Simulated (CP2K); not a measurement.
# TePt (P-6m2) in CP2K: reference runs, part 3 of 3

CP2K 2026.2. The steps go on from the part before.

## 5. Single point, PBE, 25.62 Å³/atom (volume scaled by 0.98)

tept_eos.inp reads:

```
&GLOBAL
  PROJECT tept_eos
  RUN_TYPE ENERGY_FORCE
  PRINT_LEVEL LOW
&END GLOBAL
&FORCE_EVAL
  METHOD QS
  STRESS_TENSOR ANALYTICAL
  &DFT
    BASIS_SET_FILE_NAME BASIS_MOLOPT_UZH
    POTENTIAL_FILE_NAME POTENTIAL_UZH
    WFN_RESTART_FILE_NAME previous-RESTART.kp
    &MGRID
      CUTOFF 450
      REL_CUTOFF 60
      NGRIDS 5
    &END MGRID
    &QS
      METHOD GPW
      EPS_DEFAULT 1.0E-10
    &END QS
    &KPOINTS
      SCHEME MONKHORST-PACK 8 8 7
      GAMMA_CENTERED T
      SYMMETRY T
      SYMMETRY_BACKEND SPGLIB
    &END KPOINTS
    &SCF
      SCF_GUESS RESTART
      EPS_SCF 1.0E-6
      MAX_SCF 100
      ADDED_MOS 13
      CHOLESKY OFF
      EPS_EIGVAL 1.0E-7
      &DIAGONALIZATION ON
        ALGORITHM STANDARD
      &END DIAGONALIZATION
      &MIXING ON
        METHOD BROYDEN_MIXING
        ALPHA 0.4
        BETA 1.5
        NBUFFER 8
      &END MIXING
      &SMEAR ON
        METHOD FERMI_DIRAC
        ELECTRONIC_TEMPERATURE [K] 580.226
      &END SMEAR
    &END SCF
    &XC
      &XC_FUNCTIONAL PBE
      &END XC_FUNCTIONAL
    &END XC
    &PRINT
      &KPOINTS ON
      &END KPOINTS
      &MULLIKEN ON
      &END MULLIKEN
      &MO ON
        ENERGIES T
        OCCUPATION_NUMBERS T
        &EACH
          QS_SCF 0
        &END EACH
        ADD_LAST NUMERIC
      &END MO
    &END PRINT
  &END DFT
  &SUBSYS
    &CELL
      A 3.9283322593 0.0000000000 0.0000000000
      B -1.9641661346 3.4020355361 0.0000000000
      C 0.0000000000 0.0000000000 3.8338576605
      PERIODIC XYZ
    &END CELL
    &COORD
      SCALED
      Pt  0.0000000000 0.0000000000 0.0000000000
      Te  0.6666666667 0.3333333333 0.5000000000
    &END COORD
    &KIND Pt
      BASIS_SET TZVP-MOLOPT-PBE-GTH-q18
      POTENTIAL GTH-PBE-q18
    &END KIND
    &KIND Te
      BASIS_SET TZVP-MOLOPT-PBE-GTH-q6
      POTENTIAL GTH-PBE-q6
    &END KIND
    &PRINT
      &ATOMIC_COORDINATES ON
      &END ATOMIC_COORDINATES
      &CELL ON
      &END CELL
      &SYMMETRY ON
      &END SYMMETRY
    &END PRINT
  &END SUBSYS
  &PRINT
    &FORCES ON
    &END FORCES
    &STRESS_TENSOR ON
    &END STRESS_TENSOR
  &END PRINT
&END FORCE_EVAL
```

Potentials or basis: POTENTIAL_UZH Pt GTH-PBE-q18, Te GTH-PBE-q6; TZVP-MOLOPT-PBE-GTH basis.

Launch:

```sh
OMP_NUM_THREADS=1 cp2k.psmp -i tept_eos.inp -o tept_eos.out
```

tept_eos.out:

```text

 CP2K| version string:                                       CP2K version 2026.2
 CP2K| Input file name                                              tept_eos.inp

 GLOBAL| Force Environment number                                              1
 GLOBAL| Basis set file name                                    BASIS_MOLOPT_UZH
 GLOBAL| Potential file name                                       POTENTIAL_UZH
 GLOBAL| MM Potential file name                                     MM_POTENTIAL
 GLOBAL| Coordinate file name                                      __STD_INPUT__
 GLOBAL| Method name                                                        CP2K
 GLOBAL| Project name                                                   tept_eos
 GLOBAL| Run type                                                   ENERGY_FORCE
 GLOBAL| FFT library                                                       FFTW3
[... 5 lines left out ...]
 GLOBAL| Global print level                                                  LOW
 GLOBAL| Total number of message passing processes                             1
 GLOBAL| Number of threads for this process                                    1
 GLOBAL| CPU model name           Intel(R) Xeon(R) Platinum 8259CL CPU @ 2.50GHz

 CELL| Volume [angstrom^3]:                                            51.236923
 CELL| Vector a [angstrom]:       3.928     0.000     0.000   |a| =     3.928332
 CELL| Vector b [angstrom]:      -1.964     3.402     0.000   |b| =     3.928332
 CELL| Vector c [angstrom]:       0.000     0.000     3.834   |c| =     3.833858
 CELL| Angle (b,c), alpha [degree]:                                    90.000000
 CELL| Angle (a,c), beta  [degree]:                                    90.000000
 CELL| Angle (a,b), gamma [degree]:                                   120.000000
 CELL| Numerically orthorhombic:                                              NO
 CELL| Periodicity                                                           XYZ

 CELL_REF| Volume [angstrom^3]:                                        51.236923
 CELL_REF| Vector a [angstrom     3.928     0.000     0.000   |a| =     3.928332
 CELL_REF| Vector b [angstrom    -1.964     3.402     0.000   |b| =     3.928332
 CELL_REF| Vector c [angstrom     0.000     0.000     3.834   |c| =     3.833858
 CELL_REF| Angle (b,c), alpha [degree]:                                90.000000
 CELL_REF| Angle (a,c), beta  [degree]:                                90.000000
 CELL_REF| Angle (a,b), gamma [degree]:                               120.000000
 CELL_REF| Numerically orthorhombic:                                          NO
 CELL_REF| Periodicity                                                       XYZ
[... 12 lines left out ...]
                             - Atoms:                                          2
                             - Shell sets:                                     2
                             - Shells:                                        18
                             - Primitive Cartesian functions:                 10
                             - Cartesian basis functions:                     59
                             - Spherical basis functions:                     52

  Maximum angular momentum of- Orbital basis functions:                        3
                             - Local part of the GTH pseudopotential:          2
                             - Non-local part of the GTH pseudopotential:      5

 MODULE QUICKSTEP: ATOMIC COORDINATES IN ANGSTROM

   Atom Kind Element         X             Y             Z       Z(eff)     Mass
      1    1 Pt   78      0.000000      0.000000      0.000000  18.0000 195.0840
      2    2 Te   52      1.964166      1.134012      1.916929   6.0000 127.6000

 Crystal Symmetry Information
       International Symbol:                                               P-6m2
       Point Group Symbol:                                                  -6m2
       Schoenflies Symbol:                                                 D3h^1
       Number of Symmetry Operations:                                         12

 SCF PARAMETERS         Density guess:                                   RESTART
                        --------------------------------------------------------
                        max_scf:                                             100
                        max_scf_history:                                       0
                        max_diis:                                              4
[... 36 lines left out ...]
 BRILLOUIN|     5           0.05357       -0.37500       -0.12500       -0.42857
 BRILLOUIN|     6           0.05357       -0.37500       -0.12500       -0.28571
[... 32 lines left out ...]
 BRILLOUIN|    39           0.01339        0.00000        0.50000       -0.14286
 BRILLOUIN|    40           0.00670        0.00000        0.50000        0.00000
 *******************************************************************************

 Extrapolation method: initial_guess

 Number of electrons:                                                         24
 Number of occupied orbitals:                                                 12
 Number of molecular orbitals:                                                25

 Number of orbital functions:                                                 52
 Number of independent orbital functions:                                     52

 SCF WAVEFUNCTION OPTIMIZATION

  Step     Update method      Time    Convergence         Total energy    Change
  ------------------------------------------------------------------------------
     1 NoMix/Diag. 0.40E+00    2.9     0.02060826      -128.3543608202 -1.28E+02
     2 Broy./Diag. 0.40E+00    2.5     0.00081935      -128.3368658619  1.75E-02
     3 Broy./Diag. 0.40E+00    2.5     0.00060285      -128.3462763533 -9.41E-03
     4 Broy./Diag. 0.40E+00    2.9     0.00020301      -128.3511222672 -4.85E-03
     5 Broy./Diag. 0.40E+00    3.9     0.00004015      -128.3508380071  2.84E-04
     6 Broy./Diag. 0.40E+00    4.0     0.00003876      -128.3507530480  8.50E-05
     7 Broy./Diag. 0.40E+00    4.0     0.00002516      -128.3508613366 -1.08E-04
     8 Broy./Diag. 0.40E+00    4.0     0.00000335      -128.3509118393 -5.05E-05
     9 Broy./Diag. 0.40E+00    4.1     0.00000333      -128.3509414378 -2.96E-05
    10 Broy./Diag. 0.40E+00    3.2     0.00000125      -128.3509394098  2.03E-06
    11 Broy./Diag. 0.40E+00    4.0     0.00000053      -128.3509329142  6.50E-06

  *** SCF run converged in    11 steps ***

  Electronic density on regular grids:        -23.9999999197        0.0000000803
  Core density on regular grids:               23.9999999972       -0.0000000028
  Total charge density on r-space grids:        0.0000000776
  Total charge density g-space grids:           0.0000000776

  Overlap energy of the core charge distribution:               0.00000000002075
  Self energy of the core charge distribution:               -200.37192852168150
  Core Hamiltonian energy:                                     44.12033453669812
  Hartree energy:                                              41.38077056530407
  Exchange-correlation energy:                                -13.47966160139481
  Electronic entropic energy:                                  -0.00044789351844
  Fermi energy:                                                 0.27544208856753

  Total energy:                                              -128.35093291424431
  Total energy (extrapolated to T->0):                       -128.35070896748510

 MO| EIGENVALUES AND OCCUPATION NUMBERS FOR K POINT 1
 MO|
 MO|  Index      Eigenvalue [a.u.]        Eigenvalue [eV]             Occupation
 MO|      1              -3.304169             -89.911011               2.000000
 MO|      2              -1.643710             -44.727619               2.000000
 MO|      3              -1.639016             -44.599902               2.000000
 MO|      4              -1.638970             -44.598639               2.000000
 MO|      5              -0.130184              -3.542479               2.000000
 MO|      6               0.093513               2.544628               2.000000
[... 420 lines left out ...]
 MO|     24               1.071117              29.146567               0.000000
 MO|     25               1.101847              29.982786               0.000000
 MO| Sum:                                                              24.000612
 MO| E(Fermi):            0.275442 a.u.          7.495160 eV

 [... the levels of further k-points ...]

 !-----------------------------------------------------------------------------!
                     Mulliken Population Analysis

 #  Atom  Element  Kind  Atomic population                           Net charge
       1     Pt       1         18.289671                             -0.289671
       2     Te       2          5.710329                              0.289671
 # Total charge                             24.000000                 -0.000000

 !-----------------------------------------------------------------------------!

 ENERGY| Total FORCE_EVAL ( QS ) energy [hartree]           -128.350933023051113

 FORCES| Atomic forces [hartree/bohr]
 FORCES|   Atom     x               y               z               |f|
 FORCES|      1  2.49414186E-09 -4.23248086E-09  2.79974092E-13   4.91270170E-09
 FORCES|      2 -2.43592102E-09  4.19795695E-09  4.93452386E-14   4.85350943E-09
 FORCES| Sum     5.82208432E-11 -3.45239142E-11  3.29319331E-13
 FORCES| Total atomic force                                       6.76880764E-11

 STRESS| Analytical stress tensor [bar]
 STRESS|                        x                   y                   z
 STRESS|      x       -7.95885838734E+04   3.30522376090E-02   2.21281881830E-08
 STRESS|      y        3.30522376090E-02  -7.95886723086E+04  -9.75522826962E-08
 STRESS|      z        2.21281881830E-08  -9.75522826962E-08  -1.25014973299E+05
 STRESS| 1/3 Trace                                            -9.47307431603E+04
 STRESS| Determinant                                          -7.91888561287E+14

 STRESS| Eigenvectors and eigenvalues of the analytical stress tensor [bar]
 STRESS|                        1                   2                   3
 STRESS| Eigenvalues  -1.25014973299E+05  -7.95886832965E+04  -7.95885728855E+04
 STRESS|      x          -0.000000000000     -0.315465039069      0.948937199779
 STRESS|      y           0.000000000002      0.948937199779      0.315465039069
 STRESS|      z           1.000000000000     -0.000000000002     -0.000000000000
```

Run time: 48 s. Hardware: 1 thread of Intel Xeon Platinum 8259CL at 2.50GHz (Skylake/Cascade Lake), shared host; peak memory 0.33 GiB.

What came out:

| Quantity | Value |
| --- | --- |
| Free energy | -3492.6065 eV |
| Pressure | -9.5 GPa |
| Band gap on the k mesh | none (metal or under the smearing width) |
| Mulliken charges | Pt -0.29; Te +0.29 e |

Caveat: Mulliken charges move with the basis; with these potentials and basis sets, volumes of gold and of layered tellurides can stand 1.5 % and more from those of plane-wave programs; the basis of atomic orbitals isn't converged, which shifts pressures, moduli and gaps.

## 6. Single point, PBE, 26.66 Å³/atom (volume scaled by 1.02)

tept_eos.inp: that of step 5 with these lines changed.

```diff
@@ -69,5 +69,5 @@
     &CELL
-      A 3.9283322593 0.0000000000 0.0000000000
-      B -1.9641661346 3.4020355361 0.0000000000
-      C 0.0000000000 0.0000000000 3.8338576605
+      A 3.9810678441 0.0000000000 0.0000000000
+      B -1.9905339271 3.4477058923 0.0000000000
+      C 0.0000000000 0.0000000000 3.8853249786
       PERIODIC XYZ
```

Potentials or basis: POTENTIAL_UZH Pt GTH-PBE-q18, Te GTH-PBE-q6; TZVP-MOLOPT-PBE-GTH basis.

Launch:

```sh
OMP_NUM_THREADS=1 cp2k.psmp -i tept_eos.inp -o tept_eos.out
```

Run time: 47 s. Hardware: 1 thread of Intel Xeon Platinum 8259CL at 2.50GHz (Skylake/Cascade Lake), shared host; peak memory 0.33 GiB.

It converged, with:

```
Free energy            : -3492.4698 eV
Pressure               : -11.4 GPa
Band gap on the k mesh : none (metal or under the smearing width)
Mulliken charges       : Pt -0.28; Te +0.28 e
```

Caveat: Mulliken charges move with the basis; with these potentials and basis sets, volumes of gold and of layered tellurides can stand 1.5 % and more from those of plane-wave programs; the basis of atomic orbitals isn't converged, which shifts pressures, moduli and gaps.

## 7. Single point, PBE, 25.10 Å³/atom (volume scaled by 0.96)

tept_eos.inp: that of step 6 with these lines changed.

```diff
@@ -69,5 +69,5 @@
     &CELL
-      A 3.9810678441 0.0000000000 0.0000000000
-      B -1.9905339271 3.4477058923 0.0000000000
-      C 0.0000000000 0.0000000000 3.8853249786
+      A 3.9014250295 0.0000000000 0.0000000000
+      B -1.9507125197 3.3787331915 0.0000000000
+      C 0.0000000000 0.0000000000 3.8075975373
       PERIODIC XYZ
```

Launch:

```sh
OMP_NUM_THREADS=1 cp2k.psmp -i tept_eos.inp -o tept_eos.out
```

Run time: 52 s. Hardware: 1 thread of Intel Xeon Platinum 8259CL at 2.50GHz (Skylake/Cascade Lake), shared host; peak memory 0.34 GiB.

The run converged. Its results:

* Free energy: -3492.6645 eV
* Pressure: -8.3 GPa
* Band gap on the k mesh: none (metal or under the smearing width)
* Mulliken charges: Pt -0.29; Te +0.29 e

Caveat: Mulliken charges move with the basis; with these potentials and basis sets, volumes of gold and of layered tellurides can stand 1.5 % and more from those of plane-wave programs; the basis of atomic orbitals isn't converged, which shifts pressures, moduli and gaps.

## 8. Single point, PBE, 27.19 Å³/atom (volume scaled by 1.04)

tept_eos.inp: that of step 7 with these lines changed.

```diff
@@ -69,5 +69,5 @@
     &CELL
-      A 3.9014250295 0.0000000000 0.0000000000
-      B -1.9507125197 3.3787331915 0.0000000000
-      C 0.0000000000 0.0000000000 3.8075975373
+      A 4.0069196584 0.0000000000 0.0000000000
+      B -2.0034598343 3.4700942202 0.0000000000
+      C 0.0000000000 0.0000000000 3.9105550685
       PERIODIC XYZ
```

Launch:

```sh
OMP_NUM_THREADS=1 cp2k.psmp -i tept_eos.inp -o tept_eos.out
```

Wall time 48 s (1 thread of Intel Xeon Platinum 8259CL at 2.50GHz (Skylake/Cascade Lake), shared host); peak memory 0.33 GiB.

The run converged. Its results:

- Free energy: -3492.3932 eV
- Pressure: -12.1 GPa
- Band gap on the k mesh: none (metal or under the smearing width)
- Mulliken charges: Pt -0.27; Te +0.27 e

Caveat: Mulliken charges move with the basis; with these potentials and basis sets, volumes of gold and of layered tellurides can stand 1.5 % and more from those of plane-wave programs; the basis of atomic orbitals isn't converged, which shifts pressures, moduli and gaps.

## 9. Single point, PBE, 24.57 Å³/atom (volume scaled by 0.94)

tept_eos.inp: that of step 8 with these lines changed.

```diff
@@ -69,5 +69,5 @@
     &CELL
-      A 4.0069196584 0.0000000000 0.0000000000
-      B -2.0034598343 3.4700942202 0.0000000000
-      C 0.0000000000 0.0000000000 3.9105550685
+      A 3.8741414444 0.0000000000 0.0000000000
+      B -1.9370707271 3.3551049136 0.0000000000
+      C 0.0000000000 0.0000000000 3.7809701100
       PERIODIC XYZ
```

Potentials or basis: POTENTIAL_UZH Pt GTH-PBE-q18, Te GTH-PBE-q6; TZVP-MOLOPT-PBE-GTH basis.

Launch:

```sh
OMP_NUM_THREADS=1 cp2k.psmp -i tept_eos.inp -o tept_eos.out
```

Wall time 41 s (1 thread of Intel Xeon Platinum 8259CL at 2.50GHz (Skylake/Cascade Lake), shared host); peak memory 0.34 GiB.

The run converged. Its results:

| Item | Value |
| --- | --- |
| Free energy | -3492.7141 eV |
| Pressure | -6.9 GPa |
| Band gap on the k mesh | none (metal or under the smearing width) |
| Mulliken charges | Pt -0.30; Te +0.30 e |

Caveat: Mulliken charges move with the basis; with these potentials and basis sets, volumes of gold and of layered tellurides can stand 1.5 % and more from those of plane-wave programs; the basis of atomic orbitals isn't converged, which shifts pressures, moduli and gaps.

## 10. Single point, PBE, 27.71 Å³/atom (volume scaled by 1.06)

tept_eos.inp: that of step 9 with these lines changed.

```diff
@@ -69,5 +69,5 @@
     &CELL
-      A 3.8741414444 0.0000000000 0.0000000000
-      B -1.9370707271 3.3551049136 0.0000000000
-      C 0.0000000000 0.0000000000 3.7809701100
+      A 4.0324421277 0.0000000000 0.0000000000
+      B -2.0162210690 3.4921973271 0.0000000000
+      C 0.0000000000 0.0000000000 3.9354637342
       PERIODIC XYZ
```

Launch:

```sh
OMP_NUM_THREADS=1 cp2k.psmp -i tept_eos.inp -o tept_eos.out
```

It took 39 s on 1 thread of Intel Xeon Platinum 8259CL at 2.50GHz (Skylake/Cascade Lake), shared host; peak memory 0.33 GiB.

It converged, with:

```yaml
Free_energy: -3492.3121 eV
Pressure: -12.7 GPa
Band_gap_on_the_k_mesh: none (metal or under the smearing width)
Mulliken_charges: Pt -0.27; Te +0.27 e
```

Caveat: Mulliken charges move with the basis; with these potentials and basis sets, volumes of gold and of layered tellurides can stand 1.5 % and more from those of plane-wave programs; the basis of atomic orbitals isn't converged, which shifts pressures, moduli and gaps.

## 11. Equation of state, PBE

Potentials or basis: POTENTIAL_UZH Pt GTH-PBE-q18, Te GTH-PBE-q6; TZVP-MOLOPT-PBE-GTH basis.

No new run: the results of the series are fitted here.

Results:

- Equilibrium volume: 22.75 Å³/atom (rough: see the caveat)
- Bulk modulus at fixed shape and positions: 110 GPa (rough)

Energy against volume, from the lowest point:
| volume (Å³/atom) | energy (meV/atom) |
| --- | --- |
| 24.573 | 0.00 |
| 25.096 | 24.79 |
| 25.618 | 53.79 |
| 26.141 | 86.42 |
| 26.664 | 122.13 |
| 27.187 | 160.47 |
| 27.710 | 201.01 |

Caveat: the minimum lies near or beyond the end of the volumes run; with these potentials and basis sets, volumes of gold and of layered tellurides can stand 1.5 % and more from those of plane-wave programs; the cell was scaled at fixed shape and fractional positions, which overstates the stiffness of a crystal with free parameters, most of all of layers and chains; the basis of atomic orbitals isn't converged, which shifts pressures, moduli and gaps. The run has no spin-orbit coupling, so splittings on Pt, Te are missing.

## 12. Summary

| task | cell | gap on the mesh (eV) | pressure (GPa) |
| --- | --- | --- | --- |
| single point | as given | none | -10.5 |
| single point | atoms moved at random, drawn with an rms of 0.05 Å | none | -10.2 |
| equation of state | as given | - | - |

Alike in all rows: level PBE; potentials or basis POTENTIAL_UZH Pt GTH-PBE-q18, Te GTH-PBE-q6; TZVP-MOLOPT-PBE-GTH basis; no spin polarisation; k mesh 8 × 8 × 7; smearing fermi-dirac 0.05 eV.

Caveats: with these potentials and basis sets, volumes of gold and of layered tellurides can stand 1.5 % and more from those of plane-wave programs; the basis of atomic orbitals isn't converged, which shifts pressures, moduli and gaps; the minimum lies near or beyond the end of the volumes run (some runs); the cell was scaled at fixed shape and fractional positions, which overstates the stiffness of a crystal with free parameters, most of all of layers and chains (some runs).

Total energies depend on the potentials used, so only differences within one code and one set of settings carry meaning.
